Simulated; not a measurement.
Recipe of this trial structure of Sr2NiS3: species swapped into a database cell of Dy2CuAg3 (P4mm, No. 99), with Sr on the Dy sites, Ni on the Cu sites and S on the Ag sites. Lengths were set from tabulated atomic sizes, so they are only a guess.

```
Sr Ni S
1.0
     3.86631    0.00000    0.00000
     0.00000    3.86631    0.00000
     0.00000    0.00000    9.42489
Sr Ni S
2 1 3
Direct
  0.00000 0.00000 0.00948
  0.50000 0.50000 0.49382
  0.50000 0.50000 0.16581
  0.00000 0.00000 0.67095
  0.00000 0.00000 0.32576
  0.50000 0.50000 0.83418
```

These are results of DFT PBE, scalar-relativistic, plane waves, PAW, not measurements. Cutoff 420 eV, Gaussian smearing, Γ-centred meshes. Cell and atoms relax first on a coarse mesh, the cell is then made exact in the group found at 0.06 to 0.08 Å, and last on a converged mesh; the steps can't lower the symmetry of their start. Collinear spin, starting moments Ni 2.0 μB.

A guess keeps its type if space group and coordination stay and the shape of the cell changes little (axis ratios within about 15 %, angles within 6°); the volume may change.

Question: Will the relaxed cell still be of the starting type?

Answer: It doesn't keep its type. The symmetry stays P4mm (No. 99). The volume per atom grows by 8.7 %, from 23.5 to 25.5 Å³. The shortest distance goes from 2.98 Å (Sr–S) to 2.21 Å (Ni–S). The ratio c/a of the conventional cell changes by a factor of 1.05. Counting neighbours within 15 % of an atom's shortest distance, the start has Ni 10, S 10, Sr 10 and the end Ni 1, S 1/4/5, Sr 4/5. In detail, at the end around Sr on its first site lie 5 S at 2.82–2.94 Å and 1 S at 3.25 Å; around Ni lie 1 S at 2.21 Å, 4 S at 2.81 Å and 1 Sr at 3.42 Å; S on its first site has 5 Sr at 2.92–2.94 Å; 3 more sites not described.

```cif
data_structure
_symmetry_space_group_name_H-M 'P4mm'
_symmetry_Int_Tables_number 99
_cell_length_a 3.9090
_cell_length_b 3.9090
_cell_length_c 10.0230
_cell_angle_alpha 90.000
_cell_angle_beta 90.000
_cell_angle_gamma 90.000
_cell_volume 153.15
loop_
_atom_site_label
_atom_site_type_symbol
_atom_site_symmetry_multiplicity
_atom_site_Wyckoff_symbol
_atom_site_fract_x
_atom_site_fract_y
_atom_site_fract_z
_atom_site_occupancy
Sr1 Sr 1 a 0.00000 0.00000 0.92123 1
Sr2 Sr 1 b 0.50000 0.50000 0.53596 1
Ni1 Ni 1 b 0.50000 0.50000 0.19467 1
S1 S 1 a 0.00000 0.00000 0.62837 1
S2 S 1 b 0.50000 0.50000 0.97465 1
S3 S 1 a 0.00000 0.00000 0.24512 1
```

The last run used collinear spin, an 8×8×4 mesh (in the run's order of axes) for its 6-atom cell and Gaussian smearing of 0.10 eV. No Hubbard U is applied to the 3d shell of Ni. The magnetic state reached may not be the lowest. A structure relaxed within its symmetry needn't be a true minimum. Another cell of the same search, in Cmmm, lies 249 meV/atom lower, so this cell isn't the stable form at this level.

In counts of neighbours, a slash parts the counts of unlike sites.

Cost: 3 of the runs behind this (PBE cell relaxation; inputs of 6 atoms) needed 4.8 to 16 min of wall time each, on one thread of Intel Xeon at 2.5 GHz (Skylake/Cascade Lake). Launch command: `dft run input.yaml --threads 1 --pin off --max-ram 2560MiB --backend cpu --events-out ev --progress --plain --runs-dir out`. The hosts were shared, and the program was a development build.
